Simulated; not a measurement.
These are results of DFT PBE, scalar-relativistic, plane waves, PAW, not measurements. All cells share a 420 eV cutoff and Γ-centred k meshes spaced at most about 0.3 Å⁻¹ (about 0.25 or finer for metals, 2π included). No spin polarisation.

All energies are static (0 K, no zero-point motion).

Question: Which of these relaxed structures of Be3ZnTe4 is the lowest in energy?
A.

```
Be Zn Te
1.0
     4.09219    0.00000    0.00000
     0.00000    4.09962    5.80978
     0.00000   -4.09962    5.80978
Be Zn Te
3 1 4
Direct
  0.00000 0.00007 0.00007
  0.50000 0.99995 0.49970
  0.50000 0.49970 0.99995
  0.00000 0.50129 0.50129
  0.50000 0.36330 0.36330
  0.00000 0.36941 0.89127
  0.00000 0.89127 0.36941
  0.50000 0.87500 0.87500
```

B.

```
Be Zn Te
1.0
     8.16496    0.00000    0.00000
     0.00000    7.06181    0.00000
     0.00000    0.00000    6.72908
Be Zn Te
6 2 8
Cartesian
  6.1299 4.6902 3.3645
  2.0350 4.6902 3.3645
  0.0000 1.2242 3.3668
  2.0475 2.3716 6.7291
  6.1175 2.3716 6.7291
  4.0825 5.8376 0.0023
  4.0825 1.1613 3.3827
  0.0000 5.9005 0.0181
  6.0179 4.6508 5.8315
  2.1470 4.6508 5.8315
  0.0000 5.9235 2.6718
  4.0825 5.7322 2.4675
  1.9354 2.4110 2.4670
  6.2295 2.4110 2.4670
  4.0825 1.1383 6.0363
  0.0000 1.3297 5.8321
```

C.

```
Be Zn Te
1.0
     3.88018    0.00000    0.00000
     0.00000    3.88018    0.00000
     0.00000    0.00000   10.94695
Be Zn Te
3 1 4
Direct
  0.00000 0.00000 0.75568
  0.00000 0.00000 0.24432
  0.50000 0.50000 0.00000
  0.50000 0.50000 0.50000
  0.00000 0.00000 0.50000
  0.50000 0.50000 0.23306
  0.00000 0.00000 0.00000
  0.50000 0.50000 0.76694
```

Answer: B. The next of these, A, lies 11 meV/atom higher. Forms: B Pmn2_1; A Amm2; C P4/mmm. Counting Te atoms around Be and Zn (those within 1.25 times the shortest such distance or 1.15 times the sum of covalent radii): B has Be 4, Zn 4; A has Be 4, Zn 4; C has Be 6, Zn 6. All come from invented guesses.

The k mesh leaves some 4 meV/atom of noise in the energy of each metallic cell. Spin–orbit coupling, which can matter for Te, is left out. Cells relaxed within their symmetry can be saddle points. Some structure types and database cells were kept out of the candidates from the start, so a known form may be missing.
